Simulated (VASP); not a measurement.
## From an unnamed-code input to VASP: InAs (distorted zincblende)

Unnamed-code input

```yaml
crystal:
  lattice:
    - [0.0211, 2.9866, 3.0409]
    - [3.1274, -0.0452, 3.1073]
    - [3.1107, 3.0362, -0.0285]
  atoms:
    - { symbol: In, position: [0.0155, 0.9947, 0.0023] }
    - { symbol: As, position: [0.2474, 0.2575, 0.253] }
kpoints:
  mp_grid: { grid: [6, 6, 6] }
hamiltonian:
  xc: pbesol
scf:
  occupations: { method: fermi_dirac, width: 0.02 }
  n_extra_bands: 4
output:
  forces: true
  stress: true
  eigenvalues: true
```

Q: Which VASP files do the same job?

A: 

INCAR

```
LREAL = .FALSE.
EDIFF = 1E-7
LCHARG = .FALSE.
NSW = 0
ISMEAR = -1
ENCUT = 520
NELM = 120
GGA = PS
ISIF = 2
IBRION = -1
LASPH = .TRUE.
LWAVE = .FALSE.
PREC = Accurate
SIGMA = 0.02
NBANDS = 16
```

KPOINTS

```
KPOINTS created by Atomic Simulation Environment
0
Gamma
6 6 6
0 0 0
```

POSCAR

```
In As
 1.0000000000000000
     0.0211000000000000    2.9866000000000001    3.0409000000000002
     3.1274000000000002   -0.0452000000000000    3.1073000000000000
     3.1107000000000000    3.0362000000000000   -0.0285000000000000
 In  As
   1   1
Cartesian
  3.1183064400000005  0.0083151200000000  3.1378997100000001
  1.5975327400000001  1.4954044400000002  1.5452379100000000
```

VASP ran with the recommended PBE PAW datasets (18 valence electrons in the cell). Other inputs would serve too.

|  | unnamed code | VASP |
| --- | --- | --- |
| gap between bands v and c on the k mesh | 0.20 eV | 0.20 eV |
| least direct gap on the k mesh | 0.20 eV | 0.20 eV |
| pressure | -1.6 GPa | -1.6 GPa |
| largest force | 0.29 eV/Å | 0.29 eV/Å |

Datasets and cutoffs are each program's own. VASP's cell holds 18 valence electrons and the unnamed code's 28. The unnamed code's stress includes a Pulay correction; VASP's doesn't.

Cost: the PBEsol single point behind this (2 atoms in its input) took 88 s of wall time on one MPI rank of Intel Xeon Platinum 8488C. The command was `mpirun -np 1 vasp_std`. The host was shared with other jobs.
